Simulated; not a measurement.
All numbers below come from DFT PBE, scalar-relativistic, plane waves, PAW. All cells share a 420 eV cutoff and Γ-centred k meshes spaced at most about 0.3 Å⁻¹ (about 0.25 or finer for metals, 2π included). No spin polarisation.

All energies are static (0 K, no zero-point motion).

Question: Order these relaxed structures of Ga₄SbAs₃ by energy, lowest first, with the energy over the lowest of them.
A.

```
CELL_PARAMETERS angstrom
4.13515 0.00000 0.00000
-2.06758 3.58115 0.00000
0.00000 0.00000 13.63989
ATOMIC_POSITIONS crystal
Ga 0.33333 0.66667 0.50348
Ga 0.33333 0.66667 0.98911
Ga 0.66667 0.33333 0.26174
Ga 0.66667 0.33333 0.74620
Sb 0.33333 0.66667 0.18624
As 0.33333 0.66667 0.68705
As 0.66667 0.33333 0.44418
As 0.66667 0.33333 0.93000
```

B.

```
CELL_PARAMETERS angstrom
5.86765 0.00000 0.00000
0.00000 5.86765 0.00000
0.00000 0.00000 5.86765
ATOMIC_POSITIONS crystal
Ga 0.74179 0.74179 0.25821
Ga 0.74179 0.25821 0.74179
Ga 0.25821 0.74179 0.74179
Ga 0.25821 0.25821 0.25821
Sb 0.00000 0.00000 0.00000
As 0.00000 0.50000 0.50000
As 0.50000 0.00000 0.50000
As 0.50000 0.50000 0.00000
```

Answer: B (0 meV/atom), A (13 meV/atom). Forms: B P-43m; A P3m1. Counting As or Sb atoms around Ga (for each partner element, those within 1.25 times its shortest distance or 1.15 times the sum of covalent radii, where it is the nearest in units of that sum or under 1.3): B has Ga 4; A has Ga 4. Both come from invented guesses. Shaken at random and relaxed again, B came back.

For metals, differences of a few meV/atom aren't resolved. These runs have no spin–orbit coupling, which can matter for Sb. Cells without such a test can be saddle points. Some types were kept out of the candidates beforehand, so the set may lack a known form.
